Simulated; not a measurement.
The calculation used an electronic-structure code, DFT PBE, scalar-relativistic, plane waves, PAW. Settings: cutoff 420 eV, Γ-centred meshes spaced at most about 0.3 Å⁻¹, and about 0.25 Å⁻¹ or finer for metals (2π included), Gaussian smearing. No spin polarisation in the final relaxations.

Temperature and zero-point effects are left out. All come from trial cells, and lower structures may exist.

Task: These unrelaxed guesses for LiTa4O are each relaxed within their symmetry. Order them by the energy at which they end, lowest first.
A.

```
Li Ta O
1.0
     3.20556   -4.09739    0.00000
     3.20556    4.09739    0.00000
     0.00000    0.00000    3.07588
Li Ta O
1 4 1
Direct
  0.50000 0.50000 0.50000
  0.66243 0.33757 0.00000
  0.80879 0.80879 0.50000
  0.33757 0.66243 0.00000
  0.19121 0.19121 0.50000
  0.00000 0.00000 0.00000
```

B.

```
Li Ta O
1.0
     2.85835    0.00000    0.00000
    -1.42918    2.47540    0.00000
     0.00000    0.00000   11.32822
Li Ta O
1 4 1
Direct
  0.00000 0.00000 0.50000
  0.66667 0.33333 0.62764
  0.00000 0.00000 0.87715
  0.00000 0.00000 0.12285
  0.66667 0.33333 0.37236
  0.66667 0.33333 0.00000
```

C.

```
Li Ta O
1.0
     4.35076    0.00000    0.00000
     0.00000    4.35076    0.00000
     0.00000    0.00000    4.57344
Li Ta O
1 4 1
Cartesian
  2.1754 2.1754 2.2867
  3.0877 0.0000 2.2867
  1.2631 0.0000 2.2867
  0.0000 3.0877 2.2867
  0.0000 1.2631 2.2867
  0.0000 0.0000 2.2867
```

Result: B (ends in P-6m2, 0 meV/atom), A (ends in Cmmm, 0.55 eV/atom), C (ends in P4/mmm, 0.85 eV/atom).

These runs have no spin–orbit coupling, which can matter for Ta. Cells relaxed within their symmetry can be saddle points. Some candidate types were left out of the draw beforehand, so a known form may be missing.

Run times: 3 of the runs behind this (PBE cell relaxation; inputs of 6 atoms) needed 1.8 to 2.7 min of wall time each, on one thread of Arm Neoverse V2. Launch command: `dft run input.yaml --threads 1 --pin off --max-ram 2560MiB --backend cpu --events-out ev --progress --plain --runs-dir out`. The hosts were shared with other jobs. The program was a development build.
